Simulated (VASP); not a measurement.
# GeSe: screened Coulomb integrals of an active space by constrained RPA, by bond length

GeSe, molecule in box, 2 atoms in the cell. PBE, constrained RPA for the effective Coulomb interaction; PAW potentials Ge_d_GW, Se_GW (PBE set).

| Bond length | Target states | Empty bands asked for | Screened Coulomb integral, mean over all pairs of target states (eV) | Bare Coulomb integral, mean over all pairs (eV) |
|---|---|---|---|---|
| 1.921 Å, 0.90 times the bond of the free molecule (measured, or relaxed with PBE0-D4) | HOMO to LUMO+1 | 191 | 6.54 | 8.04 |
| 2.028 Å, 0.95 times the bond of the free molecule (measured, or relaxed with PBE0-D4) | HOMO to LUMO+1 | 193 | 6.49 | 8.01 |
| 2.241 Å, 1.05 times the bond of the free molecule (measured, or relaxed with PBE0-D4) | HOMO-1 to LUMO+1 | 197 | 6.41 | 7.95 |
| 2.348 Å, 1.10 times the bond of the free molecule (measured, or relaxed with PBE0-D4) | HOMO-1 to LUMO+1 | 199 | 6.32 | 7.86 |
| 2.562 Å, 1.20 times the bond of the free molecule (measured, or relaxed with PBE0-D4) | HOMO-1 to LUMO+1 | 203 | 6.16 | 7.69 |
| 2.775 Å, 1.30 times the bond of the free molecule (measured, or relaxed with PBE0-D4) | HOMO-1 to LUMO+1 | 207 | 6.00 | 7.54 |

Limits: rows 1, 2: bands 11 and 12 have equal energies, and equal levels are mixed arbitrarily, so single integrals with them aren't fixed; rows 3, 4, 5, 6: bands 9 and 10 have equal energies; bands 11 and 12 have equal energies, and equal levels are mixed arbitrarily, so single integrals with them aren't fixed.

## Input of the first row

INCAR.step1:
```
SYSTEM = GeSe
ENCUT = 420 ; PREC = Accurate
ISMEAR = -1 ; SIGMA = 0.02
LASPH = .TRUE. ; EDIFF = 1E-7
GGA = PE ; ALGO = Normal
NELM = 150 ; LWAVE = .TRUE.
LCHARG = .FALSE.
```

INCAR.step2, as INCAR.step1 but for:
```
- NELM = 150
+ NELM = 40
+ NELMIN = 12
+ NBANDS = 201
+ LOPTICS = .TRUE.
```

INCAR.step3:
```
SYSTEM = GeSe
ENCUT = 420 ; PREC = Accurate
ISMEAR = -1 ; SIGMA = 0.02
LASPH = .TRUE. ; GGA = PE
ALGO = CRPA ; NBANDS = 204
ENCUTGW = 80 ; PRECFOCK = Fast
LOCALIZED_BASIS = BLOCH ; LWAVE = .FALSE.
LCHARG = .FALSE. ; NCRPA_BANDS = 10 11 12
NTARGET_STATES = 10 11 12
```

KPOINTS:
```
k-points
0
Gamma
  1 1 1
```

POSCAR:
```
GeSe
1.0
    8.0000000000      0.0000000000      0.0000000000
    0.0000000000      8.0000000000      0.0000000000
    0.0000000000      0.0000000000      9.9200000000
Ge Se
1 1
Direct
    0.5000000000      0.5000000000      0.4031670300
    0.5000000000      0.5000000000      0.5968329700
```

Commands (each step's output is kept before the next begins):
```
cat potpaw_PBE.64/Ge_d_GW/POTCAR potpaw_PBE.64/Se_GW/POTCAR > POTCAR
cp INCAR.step1 INCAR
mpirun -np 4 vasp_std > vasp.out
cp INCAR.step2 INCAR
mpirun -np 4 vasp_std > vasp.out
cp INCAR.step3 INCAR
mpirun -np 4 vasp_std > vasp.out
```

VASP 6.6.1 took 41 s on 4 cores (AMD EPYC 7R13 (Zen 3)), a shared host.
